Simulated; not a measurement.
Theory: DFT PBE, scalar-relativistic, plane waves, PAW. Settings: cutoff 420 eV, Γ-centred meshes spaced at most about 0.3 Å⁻¹, and about 0.25 Å⁻¹ or finer for metals (2π included), Gaussian smearing. No spin polarisation.

Each guess is relaxed in cell and atoms at zero pressure, on a coarse mesh first where it starts far from rest and then on a converged one. The steps can't lower the symmetry of the start, but it can rise. Energies are static (0 K, no zero-point motion).

Two unrelaxed guesses for Mo4N:

A. (collinear spin from parallel moments)

```cif
data_structure
_symmetry_space_group_name_H-M 'Pm-3m'
_symmetry_Int_Tables_number 221
_cell_length_a 4.3183
_cell_length_b 4.3183
_cell_length_c 4.3183
_cell_angle_alpha 90.000
_cell_angle_beta 90.000
_cell_angle_gamma 90.000
_cell_volume 80.53
loop_
_atom_site_label
_atom_site_type_symbol
_atom_site_symmetry_multiplicity
_atom_site_Wyckoff_symbol
_atom_site_fract_x
_atom_site_fract_y
_atom_site_fract_z
_atom_site_occupancy
Mo1 Mo 3 d 0.50000 0.00000 0.00000 1
Mo2 Mo 1 b 0.50000 0.50000 0.50000 1
N1 N 1 a 0.00000 0.00000 0.00000 1
```

B. (collinear spin from parallel moments)

```cif
data_structure
_symmetry_space_group_name_H-M 'P-43m'
_symmetry_Int_Tables_number 215
_cell_length_a 4.3112
_cell_length_b 4.3112
_cell_length_c 4.3112
_cell_angle_alpha 90.000
_cell_angle_beta 90.000
_cell_angle_gamma 90.000
_cell_volume 80.13
loop_
_atom_site_label
_atom_site_type_symbol
_atom_site_symmetry_multiplicity
_atom_site_Wyckoff_symbol
_atom_site_fract_x
_atom_site_fract_y
_atom_site_fract_z
_atom_site_occupancy
Mo1 Mo 4 e 0.29565 0.29565 0.29565 1
N1 N 1 b 0.50000 0.50000 0.50000 1
```

Task: Which guess leads to the lower structure, and by how much?

Result: A ends lower, by 0.40 eV/atom. A: Pm-3m at 16.1 Å³/atom → Pm-3m at 13.9 Å³/atom; B: P-43m at 16.0 Å³/atom → P-43m at 14.9 Å³/atom. Counting Mo atoms around N (those within 1.25 times the shortest such distance or 1.15 times the sum of covalent radii), the end of A has N 6 and the end of B has N 4. End of A. Conventional cell: a = 4.116 Å. Around Mo on a site of symmetry 4/mmm lie 2 N at 2.06 Å and 12 Mo at 2.91 Å; around Mo on a site of symmetry m-3m lie 12 Mo at 2.91 Å; N has 6 Mo at 2.06 Å. End of B. Conventional cell: a = 4.209 Å. Around Mo lie 1 N at 1.92 Å, 3 Mo at 2.81 Å and 9 Mo at 2.98–3.14 Å; N has 4 Mo at 1.92 Å.

Ends held by symmetry can be saddle points.
